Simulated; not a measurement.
# Structures of Sc₃W: which is lowest?

Plane-wave DFT with scalar-relativistic PAW potentials, cutoff 420 eV, Γ-centred meshes chosen by cell and gap, Gaussian smearing with energies taken to zero width. Every cell was relaxed (cell and atoms) in a run of its own, within the symmetry of its start. Functional: PBE.

Relaxed structures (starts from databases or built by putting these elements on another compound's sites):
A. Pm-3n, 8 atoms in the computed cell, a = 5.523 Å; sites (symmetry × multiplicity) Sc -4m.2 × 6, W m-3. × 2; start: built
B. P6_3/mmc, 8 atoms in the computed cell, a = 6.227 Å, c = 4.941 Å; sites (symmetry × multiplicity) Sc mm2 × 6, W -6m2 × 2; start: built
C. Fm-3m, 4 atoms in the computed cell, a = 6.886 Å; sites (symmetry × multiplicity) Sc -43m × 8 + m-3m × 4, W m-3m × 4; start: built
D. P2_1/m, 8 atoms in the computed cell, a = 5.475 Å, b = 4.892 Å, c = 6.214 Å, β = 92.5°; sites (symmetry × multiplicity) Sc m × 2 + m × 2 + m × 2, W m × 2; start: built

Question: Rank them by energy. Could pressure change the order?

Answer:
```tsv
structure	group	E − E(lowest) (meV/atom)	V (Å³/atom)	gap on mesh (eV)
D	P2_1/m	0.0	20.78	0.00
B	P6_3/mmc	16.0	20.74	0.00
C	Fm-3m	111	20.40	0.00
A	Pm-3n	224	21.06	0.00
```

D is lowest, 16 meV/atom under B. The two lowest differ in volume by under 3 %, too little for a first-order estimate of what pressure does to that pair (other pairs aren't weighed here); with rigid cells even 3 % in favour of the higher one would need about 4 GPa. Other structures may lie lower than all of these, and vibrations aren't counted.

Spin-orbit coupling is left out, which matters for the bands of heavy elements.

Run times: 4 timed runs behind this (PBE cell relaxation; inputs of 4 to 8 atoms) needed 25 s to 2.6 min of wall time each, on one thread of Intel Xeon 6975P-C (Granite Rapids). Launch command: `dft run input.yaml --threads 1 --pin off --max-ram 2560MiB --backend cpu --events-out ev --progress --plain --runs-dir out`. The hosts were shared, and the program was a development build.
